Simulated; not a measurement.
input.yaml

```yaml
crystal:
  lattice:
    - [-3.0221368571, 2.9871693482, 1.6326664245]
    - [2.9871693482, -3.0221368571, 1.6326664245]
    - [3.0905581599, 3.0905581599, -1.6967094811]
  atoms:
    - { symbol: Pb, position: [0.9984899846, 0.0015100154, 1.0] }
    - { symbol: Pb, position: [0.7515100154, 0.2484899846, 0.5] }
hamiltonian:
  xc: lda
  pseudopotentials:
    kind: paw
    paw:
      Pb: "pseudopotentials/Pb.paw"
basis:
  ecutwfc: 420
  fft_grid_basis: typed
kpoints:
  mp_grid: { grid: [18, 18, 12], shift: [0, 0, 0] }
magnetization:
  spin_polarized: false
scf:
  occupations: { method: fermi_dirac, width: 0.1 }
output:
  write_density: true
  write_potential: true
  elf: true
  volumetric_format: npy
```

and its output:

```
Warning: the record states the generating functional pbe (its physics header spells it `PBE`), which answers neither for hamiltonian.xc's functional nor for the lda family's — results may be inconsistent (PPs are generated against a specific XC)
Engine: dft, aarch64-unknown-linux-gnu
Pseudopotentials: kind: paw
Pseudopotential: Pb, paw, valence charge 14, recommended cutoff 420 eV (normal) 
Functional definition: SPW92
  exchange = slater_x
  correlation = pw_c
Crystal: 2 atoms, lattice volume = 60.288 Å³
Basis set: ecut = 420 eV, 1179 PW (Γ)
Bands: 18, of which v1, the nominal top of the filled ones, is band 14 counted from 1 (13 counted from 0)
Symmetry: 4 space group operations
Space group: C2/c (ITA 15), of the structure as read, at distance tolerance 3.9e-5 Å
k-points: 1037 of 3888
Non-local potential: Pb, projectors of the file, l = 0: 2, l = 1: 2, l = 2: 2, l = 3: 2
PAW form: soft (Blöchl's): semilocal exchange-correlation on the pseudo side does not see the compensation charge
PAW frozen core: Pb, regenerated for the run's functional, and the local potential with it (the file was generated under x = pbe(κ = 0.804, μ = 0.2195149727645171), c = pbe(β = 0.06672455060314922))
PAW one-centre angular grid: Pb, 590 points (default); XC on 64 Gauss nodes
Initial density: superposition of atomic densities (neutral atoms: chi_scale 0, normalization atom), corrected by the library's trained network
Initial wavefunctions: pseudopotential atomic-orbital guess
Functional: x = slater, c = lda
SCF iter   1: F=—  HF=-23204.484962 eV  |F-HF|=—  |Δ(HF+E_count)|=         —  Δρ=4.48e-3  dr2=6.96e-3  ethr=1.77e-3  ⟨swp⟩=6.0  Hψ=92654  notcnv=0
SCF iter   2: F=—  HF=-23204.480961 eV  |F-HF|=—  |Δ(HF+E_count)|=   4.00e-3  Δρ=2.55e-3  dr2=2.31e-3  ethr=2.49e-5  ⟨swp⟩=2.0  Hψ=31888  notcnv=0
SCF iter   3: F=—  HF=-23204.480236 eV  |F-HF|=—  |Δ(HF+E_count)|=   7.25e-4  Δρ=5.48e-4  dr2=1.73e-4  ethr=8.25e-6  ⟨swp⟩=2.0  Hψ=31109  notcnv=0
SCF iter   4: F=—  HF=-23204.480209 eV  |F-HF|=—  |Δ(HF+E_count)|=   2.72e-5  Δρ=3.32e-4  dr2=4.37e-5  ethr=6.19e-7  ⟨swp⟩=2.0  Hψ=32911  notcnv=0
SCF iter   5: F=—  HF=-23204.480192 eV  |F-HF|=—  |Δ(HF+E_count)|=   1.73e-5  Δρ=9.63e-5  dr2=4.58e-6  ethr=1.56e-7  ⟨swp⟩=2.0  Hψ=29036  notcnv=0
SCF iter   6: F=—  HF=-23204.480191 eV  |F-HF|=—  |Δ(HF+E_count)|=   7.08e-7  Δρ=1.89e-5  dr2=3.30e-7  ethr=1.64e-8  ⟨swp⟩=2.0  Hψ=32950  notcnv=0
SCF iter   7: F=-23204.480191 eV  HF=-23204.480191 eV  |F-HF|=1.81e-8  |Δ(HF+E_count)|=   6.56e-8  Δρ=5.13e-6  dr2=2.34e-8  ethr=3.57e-10  ⟨swp⟩=3.7  Hψ=53378  notcnv=0
SCF 1 converged in 7 iterations: F = -23204.480191 eV  dr2 = 2.34e-8
SCF converged after 7 iterations
Free energy (F): -23204.480191 eV
Harris-Foulkes:  -23204.480191 eV  (|F-HF|=1.81e-8)
Internal energy: -23204.440654 eV  (E = F + TS)
E sigma→0 (E₀):  -23204.460422 eV
Entropy (-TS):   -0.039537 eV (-19.769 meV/atom)
Fermi energy:    10.461257 eV
--- Per-component energies (eV) ---
  E_band       = -82.567140
  E_kinetic    = 581.758544
  E_local      = -2084.178381  (includes V_loc(G=0)·N_el)
  E_nonlocal   = 707.558168
  E_hartree    = 828.334749
  E_xc         = -438.546600
  E_vxc        = -267.531070  (∫ρ·V_xc dr)
  E_paw        = -20207.203076  (= ΣΔE_a)
  E_vpaw       = -676.835977  (= ΣTr[D̂ρ^β])
  E_aug_tail   = 0.000091  (compensation charges beyond the density's cutoff)
  E_ewald      = -2592.008722
  E_core_change = -0.155427  (= ΣΔE_core)
  E_smearing   = -0.039537  (= −TS)
  E_closure    = 0.000000  (closes the sum)
  Σ components = -23204.480191   (vs F -23204.480191, Δ=0.00e0)
--- Band table (eV; the first three rows and the last of 1037) ---
  k-point 0: bands = ["-6.7157", "-6.5793", "-6.5243", "-6.5138", "-6.2004", "-6.2003", "-6.1844", "-6.1826", "-6.0548", "-5.8783", "-1.3790", "4.5950", "8.5663", "8.8636", "14.2570", "16.3128", "16.3914", "17.3654"]
  k-point 1: bands = ["-6.7062", "-6.5808", "-6.5187", "-6.5151", "-6.2060", "-6.1976", "-6.1818", "-6.1780", "-6.0608", "-5.8887", "-1.3222", "4.3357", "8.7665", "8.9411", "14.4701", "15.9491", "15.9664", "17.3126"]
  k-point 2: bands = ["-6.6781", "-6.5847", "-6.5297", "-6.4903", "-6.2225", "-6.1895", "-6.1767", "-6.1657", "-6.0782", "-5.9174", "-1.1517", "3.7043", "9.1716", "9.2327", "15.0602", "15.0877", "15.1832", "17.1069"]
  k-point 1036: bands = ["-6.5986", "-6.5986", "-6.3273", "-6.3273", "-6.2450", "-6.2450", "-6.1940", "-6.1940", "-6.1745", "-6.1745", "1.6496", "1.6496", "6.1230", "6.1230", "15.8045", "15.8045", "19.2750", "19.2750"]
```

The run behind this (2 atoms in its input) took 24 s on 2 threads of Arm Neoverse V2. The host was shared, so the time is rough. The program was a development build.
